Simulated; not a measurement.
Computed with DFT PBE, scalar-relativistic, plane waves, PAW. Settings: cutoff 420 eV, Γ-centred meshes spaced at most about 0.3 Å⁻¹, and about 0.25 Å⁻¹ or finer for metals (2π included), Gaussian smearing. No spin polarisation.

All energies are static (0 K, no zero-point motion).

Compare these two cells of Nb₂Si₂O, each relaxed at this level.

A.

```
Nb Si O
1.0
     3.22683   -1.64779    0.00000
     3.22683    1.64779    0.00000
    -0.21084    0.00000    6.74519
Nb Si O
2 2 1
Direct
  0.68162 0.68162 0.84357
  0.31838 0.31838 0.15643
  0.65375 0.65375 0.41439
  0.34625 0.34625 0.58561
  0.00000 0.00000 0.00000
```

B.

```
Nb Si O
1.0
     3.05574   -3.15949    0.00000
     3.05574    3.15949    0.00000
     0.00000    0.00000    3.64832
Nb Si O
2 2 1
Direct
  0.00000 0.50000 0.00000
  0.50000 0.00000 0.00000
  0.00000 0.00000 0.50000
  0.50000 0.50000 0.50000
  0.50000 0.50000 0.00000
```

**Question.** Which would you expect to be lower, and how large is the difference?

**Answer.** A is lower, by 225 meV/atom. A has space group C2/m (No. 12), 14.3 Å³/atom and no gap on its mesh; B has space group Cmmm (No. 65), 14.1 Å³/atom and no gap. Counting Nb or Si atoms around O (for each partner element, those within 1.25 times its shortest distance or 1.15 times the sum of covalent radii, where it is the nearest in units of that sum or under 1.3), A and B both have O 6. A holds Si–Si nets (shortest 2.33 Å); in B the shortest Si–Si distance is 3.06 Å. Origin: A, invented, then shaken at random and relaxed again; B, invented.

A magnetic state wasn't ruled out in cells without spin, among them C2/m, Cmmm. Cells relaxed within their symmetry can be saddle points.
